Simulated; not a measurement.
Computed with DFT PBE, scalar-relativistic, plane waves, PAW, and for the lanthanide a 4f-in-core norm-conserving potential. Settings: cutoff 690 eV, Γ-centred meshes spaced at most about 0.3 Å⁻¹, and about 0.25 Å⁻¹ or finer for metals (2π included), Gaussian smearing. No spin polarisation.

Each guess is relaxed in cell and atoms at zero pressure, on a coarse mesh first where it starts far from rest and then on a converged one. The steps can't lower the symmetry of the start, but it can rise. Energies are static (0 K, no zero-point motion).

Two unrelaxed guesses for TmZnS₃:

A.

```cif
data_structure
_symmetry_space_group_name_H-M 'Pm-3m'
_symmetry_Int_Tables_number 221
_cell_length_a 4.6505
_cell_length_b 4.6505
_cell_length_c 4.6505
_cell_angle_alpha 90.000
_cell_angle_beta 90.000
_cell_angle_gamma 90.000
_cell_volume 100.57
loop_
_atom_site_label
_atom_site_type_symbol
_atom_site_symmetry_multiplicity
_atom_site_Wyckoff_symbol
_atom_site_fract_x
_atom_site_fract_y
_atom_site_fract_z
_atom_site_occupancy
Tm1 Tm 1 b 0.50000 0.50000 0.50000 1
Zn1 Zn 1 a 0.00000 0.00000 0.00000 1
S1 S 3 d 0.50000 0.00000 0.00000 1
```

B.

```cif
data_structure
_symmetry_space_group_name_H-M 'P4/mmm'
_symmetry_Int_Tables_number 123
_cell_length_a 3.8893
_cell_length_b 3.8893
_cell_length_c 7.3467
_cell_angle_alpha 90.000
_cell_angle_beta 90.000
_cell_angle_gamma 90.000
_cell_volume 111.13
loop_
_atom_site_label
_atom_site_type_symbol
_atom_site_symmetry_multiplicity
_atom_site_Wyckoff_symbol
_atom_site_fract_x
_atom_site_fract_y
_atom_site_fract_z
_atom_site_occupancy
Tm1 Tm 1 b 0.00000 0.00000 0.50000 1
Zn1 Zn 1 c 0.50000 0.50000 0.00000 1
S1 S 2 g 0.00000 0.00000 0.19501 1
S2 S 1 d 0.50000 0.50000 0.50000 1
```

**Question.** Where do they end, and which end is lower?

**Answer.** B ends lower, by 148 meV/atom. A: Pm-3m at 20.1 Å³/atom → Pm-3m (cubic perovskite type) at 20.0 Å³/atom; B: P4/mmm at 22.2 Å³/atom → P4/mmm at 21.3 Å³/atom. Counting S atoms around Tm and Zn (those within 1.25 times the shortest such distance or 1.15 times the sum of covalent radii, 1.27 where that leaves under three; the shortest distance is added where it exceeds 1.18 times the sum of covalent radii), the end of A has Tm 12, Zn 6 and the end of B has Tm 6, Zn 8 from 2.9 Å. End of A. Conventional cell: a = 4.638 Å. Tm is surrounded by 12 S at 3.28 Å; Zn has 6 S at 2.32 Å; S is surrounded by 2 Zn at 2.32 Å, 4 Tm at 3.28 Å and 8 S at 3.28 Å. End of B. Conventional cell: a = 3.665 Å, c = 7.935 Å. Tm has 6 S at 2.59–2.68 Å; around Zn lie 8 S at 2.89 Å; S on a site of symmetry 4mm has 1 S at 2.57 Å, 1 Tm at 2.68 Å and 4 Zn at 2.89 Å; 1 more site not described.

Ends held by symmetry can be saddle points. Neither end is the lowest form computed: that has space group P4/mmm (No. 123) and lies 50 meV/atom below the better end. In P4/mmm, Pm-3m an odd number of valence electrons (the lanthanide is held trivalent, its 4f shell in the core) allows no gap without spin; another valence of the lanthanide, a larger cell or a magnetic state could open one. Some structure types and database cells were kept out of the candidates from the start, so a known form may be missing.

The lanthanide is trivalent by construction, without f bands, f moments or other valences.
